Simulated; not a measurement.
This guess for SiP₅ is about to be relaxed.

```xyz
6
Lattice="4.3118 0.0000 0.0000 0.0000 4.1385 0.0000 -1.4497 0.0000 7.1235" Properties=species:S:1:pos:R:3 pbc="T T T"
Si    0.0000    0.0000    0.0000
P    -0.3108    2.0693    2.3288
P     2.1319    0.0000    2.2911
P     3.1729    2.0693    4.7947
P     0.7302    0.0000    4.8324
P     2.1559    2.0693    0.0000
```

The calculation used DFT PBE, scalar-relativistic, plane waves, PAW. Cutoff 420 eV, Gaussian smearing, Γ-centred meshes. Cell and atoms relax first on a coarse mesh, the cell is then made exact in the group found at 0.06 to 0.08 Å, and last on a converged mesh; the steps can't lower the symmetry of their start. No spin polarisation.

A guess keeps its type if space group and coordination stay and the shape of the cell changes little (axis ratios within about 15 %, angles within 6°); the volume may change.

Problem. Will the relaxed cell still be of the starting type?

Solution. It doesn't keep its type. The symmetry stays P2/m (No. 10). The volume per atom shrinks by 27.8 %, from 21.2 to 15.3 Å³. The shortest distance goes from 2.60 Å (P–P) to 2.30 Å (P–P). Counting neighbours within 15 % of an atom's shortest distance, the start has P 4/9/12, Si 12 and the end P 4/6, Si 6. In detail, at the end Si is surrounded by 6 P at 2.45–2.47 Å; around P on a site of symmetry m lie 2 P at 2.30 Å, 2 P at 2.47–2.52 Å and 2 P at 2.67 Å; around P on a second site of symmetry m lie 2 P at 2.30 Å, 1 Si at 2.45 Å and 3 P at 2.61–2.67 Å; 1 more site not described.

```cif
data_structure
_symmetry_space_group_name_H-M 'P2/m'
_symmetry_Int_Tables_number 10
_cell_length_a 3.5383
_cell_length_b 3.4601
_cell_length_c 7.4971
_cell_angle_alpha 90.000
_cell_angle_beta 91.790
_cell_angle_gamma 90.000
_cell_volume 91.74
loop_
_atom_site_label
_atom_site_type_symbol
_atom_site_symmetry_multiplicity
_atom_site_Wyckoff_symbol
_atom_site_fract_x
_atom_site_fract_y
_atom_site_fract_z
_atom_site_occupancy
Si1 Si 1 a 0.00000 0.00000 0.00000 1
P1 P 2 n 0.53634 0.50000 0.66428 1
P2 P 2 m 0.96312 0.00000 0.67277 1
P3 P 1 e 0.50000 0.50000 0.00000 1
```

Energies over the elements count from the elements' standard structures at the same level, with no fitted energy shifts. The references include black phosphorus.

Problem. At what energy does it end?

Solution. +0.05 eV/atom. A positive value: parting into the elements would lower its energy.

The last run used a 10×10×4 mesh (in the run's order of axes) for its 6-atom cell and Gaussian smearing of 0.10 eV. An odd number of electrons in the primitive cell allows no gap without spin; a larger cell or a magnetic state could open one. The cell is a metal run without spin; a magnetic state may lie lower. The reference form of P is held partly by dispersion forces, which this level lacks. Symmetry constrained the relaxation, so the result can be a saddle point. Another cell of the same search, in P-3m1, lies 80 meV/atom lower, so this cell isn't the stable form at this level.

In counts of neighbours, a slash parts the counts of unlike sites.

Time and hardware: 3 of the runs behind this (PBE cell relaxation; inputs of 6 to 12 atoms) needed 1.9 to 4.8 min of wall time each, on one thread of Intel Xeon at 2.5 GHz (Skylake/Cascade Lake). Launch command: `dft run input.yaml --threads 1 --pin off --max-ram 2560MiB --backend cpu --events-out ev --progress --plain --runs-dir out`. The hosts were shared, so the times are rough. The program was a development build.
